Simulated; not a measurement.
# LiPd: the cost of one run

Program: an electronic-structure code. Level of theory: DFT LDA, scalar-relativistic, plane waves, PAW. These are calculated values, not measurements.

**1. The system as given**

The structure is hexagonal, space group P-6m2 (No. 187). Conventional cell: a = 2.767 Å, b = 2.767 Å, c = 4.131 Å, α = 90.00°, β = 90.00°, γ = 120.00°. Around Li (site symmetry -6m2) lie 6 Pd at 2.61 Å and 6 Li at 2.77 Å. Around Pd (site symmetry -6m2) lie 6 Li at 2.61 Å and 6 Pd at 2.77 Å.

Coordinates:

```
Li Pd
1.0
     2.76730    0.00000    0.00000
    -1.38365    2.39655    0.00000
     0.00000    0.00000    4.13060
Li Pd
1 1
Direct
  0.00000 0.00000 0.00000
  0.33333 0.66667 0.50000
```

The structure comes from the Crystallography Open Database.

(A quick probe on a coarse mesh, which set the mesh and smearing, is not shown.)

**3. Relaxing cell and atoms**

Input file input.yaml:

```yaml
crystal:
  lattice:
    - [2.7673, 0.0, 0.0]
    - [-1.38365, 2.3965520999, 0.0]
    - [0.0, 0.0, 4.1306]
  atoms:
    - { symbol: Li, position: [0.0, 0.0, 0.0] }
    - { symbol: Pd, position: [0.3333333333, 0.6666666667, 0.5] }
basis:
  ecutwfc: 420
kpoints:
  mp_grid: { grid: [18, 18, 10] }
hamiltonian:
  xc: lda
scf:
  occupations: { method: gaussian, width: 0.1 }
output:
  forces: true
  stress: true
  eigenvalues: true
relax:
  adjacent_minimum: "off"
  f_tol: 0.005
  max_steps: 80
  cell: { stress_tol: 0.05 }
```

Run with:

```sh
$ dft run input.yaml --threads 1 --pin off --max-ram 2560MiB --backend cpu --events-out ev --progress --plain --runs-dir out
```

**Question.** How long does this run take on 1 thread of Arm Neoverse V2, shared host, and how much memory does it need?

About 55 s, with a peak of 0.38 GiB.
